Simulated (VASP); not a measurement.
Input of a VASP 6.6.1 run:

Contents of INCAR:

```
SYSTEM = LaP
ALGO     = Normal         ! electronic algorithm
EDIFF    = 1E-7           ! SCF threshold, eV
ENCUT    = 520            ! plane-wave cutoff, eV
GGA      = PE             ! functional
ISIF     = 2              ! what is computed and relaxed
ISMEAR   = -1             ! smearing method
LASPH    = .TRUE.         ! aspherical terms in the spheres
LCHARG   = .FALSE.        ! write CHGCAR
LREAL    = .FALSE.        ! projectors in reciprocal space
LWAVE    = .FALSE.        ! write WAVECAR
NBANDS   = 15             ! bands
NELM     = 100            ! most SCF steps
PREC     = Accurate       ! precision mode
SIGMA    = 0.02           ! smearing width, eV
```

KPOINTS

```
k-points
0
G
  6 6 6
  0 0 0
```

The input POSCAR:

```
LaP
1.0
    0.0000000000      3.0374441023      3.0374441023
    3.0374441023      0.0000000000      3.0374441023
    3.0374441023      3.0374441023      0.0000000000
La P
1 1
Direct
    0.0000000000      0.0000000000      0.0000000000
    0.5000000000      0.5000000000      0.5000000000
```

Potentials or basis: VASP PAW PBE potentials, release 64 (La, P).

Launch:

```console
$ cat potpaw_PBE.64/La/POTCAR potpaw_PBE.64/P/POTCAR > POTCAR
$ mpirun -np 1 vasp_std > vasp.out
```

(1) What does it give for the pressure?

(2) Estimate the band gap on the k mesh.

Results:

(1) -0.9 GPa.

(2) none (metal or under the smearing width).

Run time: the PBE single point behind this (2 atoms in its input) needed 25 s of wall time on one MPI rank of Intel Xeon Platinum 8259CL (Skylake/Cascade Lake). The host was shared with other jobs.
